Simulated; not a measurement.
## A series in volume per atom on GaBi

Results calculated with an electronic-structure code, not measured. Periodic Kohn-Sham DFT of a crystal at fixed atoms; pressure and stress are positive in compression; the energy is the free energy less that of spherical unpolarised free atoms; site moments are those in the method's own spheres, positive along +z.

Cell of the first row (space group F-43m, No. 216):
```
GaBi
1.0
      0.0000     3.1717     3.1717
      3.1717     0.0000     3.1717
      3.1717     3.1717     0.0000
Ga Bi
1 1
Direct
  0.00000 0.00000 0.00000
  0.25000 0.25000 0.25000
```

Settings of every row: method frozen-core PAW; functional PBE; relativity scalar; k mesh 10x10x10; filling fermi-dirac; smearing width 0.03 eV; wave cutoff 420 eV; paw set soft_2.

Atom start moment: 0 on all atoms.

Limits: no spin-orbit coupling on heavy atoms; the cell comes from a prototype or a list of computed structures and needn't be the stable phase.

| row | volume per atom (Å³) | pressure (GPa) |
| --- | --- | --- |
| 1 | 31.905 | 2.058 |
| 2 | 32.745 | ? |
| 3 | 33.585 | -0.002 |
| 4 | 34.424 | -0.831 |
| 5 | 35.264 | -1.552 |

Question: what pressure should row 2 give?

Worked fit of pressure. Take u = (V_r/V)^(2/3) − 1 with V_r = 34.005 Å³ an atom, which is twice the finite (Eulerian) strain; such expansions in the strain, on which the Birch-Murnaghan equation of state is built, carry the rest volume and the bulk modulus. The shown rows have u = 0.04341, 0.00832, -0.00813, -0.02395. Least squares give pressure = −0.4322 + 50.512 × u + 157.75 × u² GPa; a straight line predicts inner rows, each left out in turn, worse (root mean square 0.11 against 0.0029 GPa). The rows lie off it by 0.000, -0.001, 0.001, -0.001. The pressure vanishes at u = 0.0083, or V = 33.58 Å³ an atom, and there the bulk modulus at fixed shape and fractions is B = −V dP/dV = (2/3)(1 + u) dP/du = 35.7 GPa. The withheld row has u = 0.02549, so the fit gives −0.4322 + 50.512 × (0.02549) + 157.75 × (0.02549)² = 0.958 GPa.

The calculation gave 0.954 GPa. The fit lies 0.004 GPa (0.11 % of the column's range) above it; its largest miss of a shown row is 0.001 GPa.

Timing: 5 timed runs behind this (inputs of 2 atoms) took 7.9 to 29 s of wall time each (median 9.1 s), on one thread (processor not recorded). The program was a development build.
